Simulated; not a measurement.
**LuBRh$_{3}$: reading a single point**

```
Rh B Lu
1.0
     4.19734   -0.00067    0.00309
    -0.00067    4.20279   -0.01066
     0.00309   -0.01066    4.19403
Rh B Lu
3 1 1
Direct
  0.99021 0.47576 0.50988
  0.52936 0.99596 0.51398
  0.52845 0.50201 0.98083
  0.51466 0.52702 0.51579
  0.97440 0.92156 0.00989
```

Single point with PBE, no spin polarisation. Cutoff 420 eV, PAW datasets, 4×4×4 (shifted by 0, 0.5, 0 steps) k mesh, gaussian filling (width 0.2934 eV).

- Forces: The largest is on Rh3: 3.17 eV/Å, components (-1.41, -1.52, 2.40). It makes 140° with the line to a nearest neighbour, B4 at 1.95 Å, pointing away from it.
- Charges: Bader charges in e: Lu +1.59, B +0.02, Rh -0.54. In the mean Lu gives up most and Rh takes most.
- At the Fermi level: It is a metal, with about 3.9 states/eV a cell as the mean within 0.25 eV of the Fermi level, mostly Rh d (92 %).
- Stress: The pressure is 3.8 GPa (compression positive), so with the atoms held at these fractions the cell would first expand; the forces are large, so a full relaxation may end otherwise. The principal stresses 0.8, 4.0, 6.5 GPa differ, so its shape would change too.

Origin: a strained cell with displaced atoms, so it need not be a known compound. Caveats: many states at the Fermi level without spin polarisation, so a magnetic state may lie lower; the k mesh is coarse if the cell is a metal; atoms or cell far from equilibrium; wide smearing.

The run behind this (5 atoms in its input) took 45 s of wall time on one thread (processor not recorded). The program was a development build.
